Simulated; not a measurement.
Free-standing sheet of InH2N (a trial structure of the chair type), cell area 10.879 Å²:

```xyz
4
Lattice="3.5442 0.0000 0.0000 -1.7721 3.0694 0.0000 0.0000 0.0000 32.0000" Properties=species:S:1:pos:R:3 pbc="T T F"
In    0.0000    2.0463   16.4003
N     1.7721    1.0231   15.6052
H     0.0000    2.0463   18.1245
H     1.7721    1.0231   14.5801
```

Method: DFT PBE+D3(BJ), scalar-relativistic, plane waves, PAW. Settings: cutoff 420 eV, Γ-centred mesh 9×9×1 on the computed 4-atom cell, Gaussian smearing of 0.02 eV; no spin polarisation. No periodic images along c.

In an external field along +c, atoms held, its energy changes by 28.026 meV a cell at +0.2 V/Å and by -36.631 meV at −0.2 V/Å.

Question: What dipole and polarisability along c does the sheet have?

Answer: ΔE = −pF − αF²/2. The odd part gives p = −[ΔE(+F) − ΔE(−F)]/(2F) = -0.1616 e·Å a cell (-0.776 D; the two faces differ). The even part gives α = −[ΔE(+F) + ΔE(−F)]/F² = 0.2151 e·Å²/V.

Question: What thickness does that polarisability stand for?

Answer: α/(ε0·A) = 0.2151 × 180.95/10.879 = 3.58 Å. For a slab of thickness t and dielectric constant ε this equals t(1 − 1/ε), so it is the thickness over which the sheet would screen the field wholly.

Question: Predict the energy change at +0.35 V/Å.

Answer: −p·0.35 − α·0.35²/2 = 43.40 meV; the calculation gives 43.38 meV, so the response is still linear.

Timing: 4 timed runs behind this (PBE+D3(BJ) single point; inputs of 4 atoms) took 11 to 59 s of wall time each, on one thread (processor not recorded). The program was a development build.
